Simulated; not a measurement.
Level of theory: DFT PBE, scalar-relativistic, plane waves, PAW. All cells share a 420 eV cutoff and Γ-centred k meshes spaced about 0.3 Å⁻¹ or finer (0.25 for metals, 2π included). No spin polarisation.

All energies are static (0 K, no zero-point motion).

Two relaxed structures of Al3H2:

1.

```
Al H
1.0
     3.06138    0.00000    0.00000
    -1.53069    2.65123    0.00000
     0.00000    0.00000    7.13262
Al H
3 2
Direct
  0.33333 0.66667 0.29881
  0.66667 0.33333 0.70119
  0.00000 0.00000 0.00000
  0.33333 0.66667 0.59223
  0.66667 0.33333 0.40777
```

2.

```
Al H
1.0
    -1.48137    1.48137    6.44014
     1.48137   -1.48137    6.44014
     1.48137    1.48137   -6.44014
Al H
3 2
Direct
  0.65017 0.65017 0.00000
  0.34983 0.34983 0.00000
  0.00000 0.00000 0.00000
  0.25000 0.75000 0.50000
  0.75000 0.25000 0.50000
```

Question: Which would you expect to be lower, and how large is the difference?

Answer: Cell 2 is lower, by 33 meV/atom. Cell 1 has space group P-3m1 (No. 164), 11.6 Å³/atom and no gap on its mesh; cell 2 has space group I4/mmm (No. 139), 11.3 Å³/atom and no gap. Counting H atoms around Al (those within 1.25 times the shortest such distance or 1.15 times the sum of covalent radii, 1.27 where that leaves under three; the shortest distance is added where it exceeds 1.18 times the sum of covalent radii; a slash parts the counts of unlike sites), cell 1 has Al 4/6 from 3.4 Å and cell 2 has Al 4/8 from 3.5 Å. Even the lower one lies +0.21 eV/atom against the reference forms of the elements (uncorrected), so neither is stable at this level. In cell 1, Al on a site of symmetry 3m is surrounded by 3 H at 1.93 Å, 1 H at 2.09 Å and 3 Al at 2.77 Å; Al on a site of symmetry -3m has 6 Al at 2.77 Å and 6 Al at 3.06 Å; H is surrounded by 3 Al at 1.93 Å, 1 Al at 2.09 Å and 3 H at 2.20 Å. In cell 2, around Al on a site of symmetry 4mm lie 4 H at 1.96 Å and 8 Al at 2.85–2.96 Å; around Al on a site of symmetry 4/mmm lie 12 Al at 2.85–2.96 Å; H is surrounded by 4 Al at 1.96 Å and 4 H at 2.09 Å. Both come from trial cells of a structure search, whose lowest cell (P-3m1, 16.3 Å³/atom) lies 62 meV/atom below the lower of the two.

With hydrogen, zero-point motion can shift such differences by 10 meV/atom or more. With atoms moved at random, cell 2 ended within 5 meV/atom of its own energy, in a cell of lower symmetry. Other cells relaxed within their symmetry can be saddle points. Some types were kept out of the candidates beforehand, so the set may lack a known form.

Run times: 3 of the runs behind this (PBE cell relaxation; inputs of 5 atoms) needed 14 to 26 s of wall time each, on one thread of AMD EPYC 7R43 (Zen 3). Launch command: `dft run input.yaml --threads 1 --pin off --max-ram 2560MiB --backend cpu --events-out ev --progress --plain --runs-dir out`. The hosts were shared with other jobs. The program was a development build.
